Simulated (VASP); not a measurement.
# Pb: spin susceptibility from a Zeeman field

Pb, Fm-3m (no. 225), 1 atom in the cell. LDA, Zeeman field on the spins; PAW potentials Pb_d (LDA set).

BEXT (eV): 0.005.

## Input

INCAR.step1:
```
SYSTEM = Pb
PREC = Accurate
ENCUT = 600
EDIFF = 1E-8
NELM = 200
ALGO = Normal
ISMEAR = -5
SIGMA = 0.1
LREAL = .FALSE.
LASPH = .TRUE.
LMAXMIX = 4
LORBIT = 11
LWAVE = .FALSE.
LCHARG = .TRUE.
GGA = CA
VOSKOWN = 1
ISPIN = 2
MAGMOM = 1*0
NBANDS = 14
```

INCAR.step2, as INCAR.step1 but for:
```
- LCHARG = .TRUE.
+ LCHARG = .FALSE.
+ BEXT = -0.005
+ ICHARG = 11
```

INCAR.step3, as INCAR.step2 but for:
```
- BEXT = -0.005
+ BEXT = 0.005
```

INCAR.step4, as INCAR.step3 but for:
```
- BEXT = 0.005
- ICHARG = 11
+ BEXT = -0.005
+ ICHARG = 1
```

INCAR.step5, as INCAR.step4 but for:
```
- BEXT = -0.005
+ BEXT = 0.005
```

KPOINTS:
```
Automatic mesh
0
Gamma
  30 30 30
  0 0 0
```

POSCAR:
```
Pb
1.0
    0.0000000000      2.4750200000      2.4750200000
    2.4750200000      0.0000000000      2.4750200000
    2.4750200000      2.4750200000      0.0000000000
Pb
1
Direct
    0.0000000000      0.0000000000      0.0000000000
```

Commands (each step's output is kept before the next begins):
```
cat potpaw_LDA.64/Pb_d/POTCAR > POTCAR
cp INCAR.step1 INCAR
mpirun -np 4 vasp_std > vasp.out
cp INCAR.step2 INCAR
mpirun -np 4 vasp_std > vasp.out
cp INCAR.step3 INCAR
mpirun -np 4 vasp_std > vasp.out
cp INCAR.step4 INCAR
mpirun -np 4 vasp_std > vasp.out
cp INCAR.step5 INCAR
mpirun -np 4 vasp_std > vasp.out
```

## Result

- Spin response (muB per atom per eV): 0.61
- Stoner enhancement: 1.21
- Spin susceptibility (1e-6 emu per mole of atoms): 20

Spin moment in the field:

| BEXT (eV) | Density fixed (muB) | Density relaxed (muB) |
|---|---|---|
| -0.005 | 0.0025 | 0.0031 |
| 0.005 | -0.0025 | -0.0031 |

BEXT raises the spin-up levels and lowers the spin-down ones by its value.

Limits: Spin-orbit coupling isn't included.

VASP 6.6.1 took 398 s on 4 cores (Intel Xeon 6975P-C (Granite Rapids)), a shared host.
